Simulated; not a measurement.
Input and steps of a relaxation of cell and atoms on Cd3GeTe4 placed in the structure of Na3PSe4 (space group No. 217) (PBEsol). The start is a rough guess from atomic radii.

```yaml
crystal:
  lattice:
    - [-3.96439746, 3.96439746, 3.96439746]
    - [3.96439746, -3.96439746, 3.96439746]
    - [3.96439746, 3.96439746, -3.96439746]
  atoms:
    - { symbol: Cd, position: [0.0, 0.5, 0.5] }
    - { symbol: Cd, position: [0.5, 0.0, 0.5] }
    - { symbol: Cd, position: [0.5, 0.5, 0.0] }
    - { symbol: Ge, position: [0.0, 0.0, 0.0] }
    - { symbol: Te, position: [0.35281839, 0.0, 0.0] }
    - { symbol: Te, position: [0.0, 0.35281839, 0.0] }
    - { symbol: Te, position: [0.0, 0.0, 0.35281839] }
    - { symbol: Te, position: [0.64718161, 0.64718161, 0.64718161] }
kpoints:
  mp_grid: { grid: [4, 4, 4] }
hamiltonian:
  xc: pbesol
scf:
  occupations: { method: fermi_dirac, width: 0.03 }
relax:
  f_tol: 0.01
  cell: {}
  max_steps: 120
```

The trajectory has 7 recorded frames, each with positions in Å and forces in eV/Å. Some frames, the last among them, repeat a geometry solved again on a basis re-selected at its cell; pressure is positive in compression.

Step 1: energy 0.0 meV/atom from step 1, largest force component 1.377 eV/Å, pressure +0.88 GPa
```xyz
8
Lattice="-3.9644 3.9644 3.9644 3.9644 -3.9644 3.9644 3.9644 3.9644 -3.9644" Properties=species:S:1:pos:R:3:forces:R:3 pbc="T T T"
Cd    3.9644    0.0000    0.0000    0.0000    0.0000    0.0000
Cd    0.0000    3.9644    0.0000    0.0000    0.0000    0.0000
Cd    0.0000    0.0000    3.9644    0.0000    0.0000    0.0000
Ge    0.0000    0.0000    0.0000    0.0000    0.0000    0.0000
Te   -1.3987    1.3987    1.3987   -1.3766    1.3766    1.3766
Te    1.3987   -1.3987    1.3987    1.3766   -1.3766    1.3766
Te    1.3987    1.3987   -1.3987    1.3766    1.3766   -1.3766
Te    2.5657    2.5657    2.5657   -1.3766   -1.3766   -1.3766
```

Step 2: energy -129.9 meV/atom from step 1, largest force component 0.232 eV/Å, pressure -2.61 GPa
```xyz
8
Lattice="-3.9260 3.9260 3.9260 3.9260 -3.9260 3.9260 3.9260 3.9260 -3.9260" Properties=species:S:1:pos:R:3:forces:R:3 pbc="T T T"
Cd    3.9260    0.0000    0.0000    0.0000    0.0000    0.0000
Cd    0.0000    3.9260    0.0000    0.0000    0.0000    0.0000
Cd    0.0000    0.0000    3.9260    0.0000    0.0000    0.0000
Ge    0.0000    0.0000    0.0000    0.0000    0.0000    0.0000
Te   -1.4966    1.4966    1.4966   -0.2316    0.2316    0.2316
Te    1.4966   -1.4966    1.4966    0.2316   -0.2316    0.2316
Te    1.4966    1.4966   -1.4966    0.2316    0.2316   -0.2316
Te    2.4295    2.4295    2.4295   -0.2316   -0.2316   -0.2316
```

Q: How does the relaxation go on, and where does it end?

A:
Step 3: energy -177.4 meV/atom from step 1, largest force component 0.143 eV/Å, pressure +0.86 GPa
```xyz
8
Lattice="-3.7608 3.7608 3.7608 3.7608 -3.7608 3.7608 3.7608 3.7608 -3.7608" Properties=species:S:1:pos:R:3:forces:R:3 pbc="T T T"
Cd    3.7608    0.0000    0.0000    0.0000    0.0000    0.0000
Cd    0.0000    3.7608    0.0000    0.0000    0.0000    0.0000
Cd    0.0000    0.0000    3.7608    0.0000    0.0000    0.0000
Ge    0.0000    0.0000    0.0000    0.0000    0.0000    0.0000
Te   -1.5090    1.5090    1.5090   -0.1435    0.1435    0.1435
Te    1.5090   -1.5090    1.5090    0.1435   -0.1435    0.1435
Te    1.5090    1.5090   -1.5090    0.1435    0.1435   -0.1435
Te    2.2518    2.2518    2.2518   -0.1435   -0.1435   -0.1435
```

Step 4: energy -179.3 meV/atom from step 1, largest force component 0.081 eV/Å, pressure +0.29 GPa
```xyz
8
Lattice="-3.7687 3.7687 3.7687 3.7687 -3.7687 3.7687 3.7687 3.7687 -3.7687" Properties=species:S:1:pos:R:3:forces:R:3 pbc="T T T"
Cd    3.7687    0.0000    0.0000    0.0000    0.0000    0.0000
Cd    0.0000    3.7687    0.0000    0.0000    0.0000    0.0000
Cd    0.0000    0.0000    3.7687    0.0000    0.0000    0.0000
Ge    0.0000    0.0000    0.0000    0.0000    0.0000    0.0000
Te   -1.5205    1.5205    1.5205   -0.0805    0.0805    0.0805
Te    1.5205   -1.5205    1.5205    0.0805   -0.0805    0.0805
Te    1.5205    1.5205   -1.5205    0.0805    0.0805   -0.0805
Te    2.2482    2.2482    2.2482   -0.0805   -0.0805   -0.0805
```

Step 5: energy -180.4 meV/atom from step 1, largest force component 0.005 eV/Å, pressure -0.09 GPa
```xyz
8
Lattice="-3.7651 3.7651 3.7651 3.7651 -3.7651 3.7651 3.7651 3.7651 -3.7651" Properties=species:S:1:pos:R:3:forces:R:3 pbc="T T T"
Cd    3.7651    0.0000    0.0000    0.0000    0.0000    0.0000
Cd    0.0000    3.7651    0.0000    0.0000    0.0000    0.0000
Cd    0.0000    0.0000    3.7651    0.0000    0.0000    0.0000
Ge    0.0000    0.0000    0.0000    0.0000    0.0000    0.0000
Te   -1.5389    1.5389    1.5389    0.0046   -0.0046   -0.0046
Te    1.5389   -1.5389    1.5389   -0.0046    0.0046   -0.0046
Te    1.5389    1.5389   -1.5389   -0.0046   -0.0046    0.0046
Te    2.2262    2.2262    2.2262    0.0046    0.0046    0.0046
```

Step 6: energy -180.4 meV/atom from step 1, largest force component 0.000 eV/Å, pressure 0.00 GPa
```xyz
8
Lattice="-3.7629 3.7629 3.7629 3.7629 -3.7629 3.7629 3.7629 3.7629 -3.7629" Properties=species:S:1:pos:R:3:forces:R:3 pbc="T T T"
Cd    3.7629    0.0000    0.0000    0.0000    0.0000    0.0000
Cd    0.0000    3.7629    0.0000    0.0000    0.0000    0.0000
Cd    0.0000    0.0000    3.7629    0.0000    0.0000    0.0000
Ge    0.0000    0.0000    0.0000    0.0000    0.0000    0.0000
Te   -1.5381    1.5381    1.5381    0.0002   -0.0002   -0.0002
Te    1.5381   -1.5381    1.5381   -0.0002    0.0002   -0.0002
Te    1.5381    1.5381   -1.5381   -0.0002   -0.0002    0.0002
Te    2.2248    2.2248    2.2248    0.0002    0.0002    0.0002
```

Step 7: energy -179.7 meV/atom from step 1, largest force component 0.000 eV/Å, pressure -0.01 GPa
```xyz
8
Lattice="-3.7629 3.7629 3.7629 3.7629 -3.7629 3.7629 3.7629 3.7629 -3.7629" Properties=species:S:1:pos:R:3:forces:R:3 pbc="T T T"
Cd    3.7629    0.0000    0.0000    0.0000    0.0000    0.0000
Cd    0.0000    3.7629    0.0000    0.0000    0.0000    0.0000
Cd    0.0000    0.0000    3.7629    0.0000    0.0000    0.0000
Ge    0.0000    0.0000    0.0000    0.0000    0.0000    0.0000
Te   -1.5381    1.5381    1.5381    0.0001   -0.0001   -0.0001
Te    1.5381   -1.5381    1.5381   -0.0001    0.0001   -0.0001
Te    1.5381    1.5381   -1.5381   -0.0001   -0.0001    0.0001
Te    2.2248    2.2248    2.2248    0.0001    0.0001    0.0001
```

The walk took 6 steps, besides SCFs solved again on a fresh basis, and changed the volume by -14.5 %. The last SCF, on a fresh basis, lies 180 meV an atom below the first. At the end: the symmetry is I-43m (No. 217, cubic); conventional cell a = 7.526 Å, 26.64 Å³ an atom. Around Cd lie 8 Te at 3.11–3.50 Å; around Ge lie 4 Te at 2.66 Å; around Te lie 1 Ge at 2.66 Å and 6 Cd at 3.11–3.50 Å.

Command: `dft run input.yaml --threads 4 --pin off --max-ram 4608MiB --backend cpu --events-out ev --progress --plain --runs-dir out`. It took 27 s on 4 threads of Arm Neoverse V1, on a shared host; peak host memory 0.78 GiB.

The calculation is spin-unpolarised, and the structure need not be a phase that has been made.
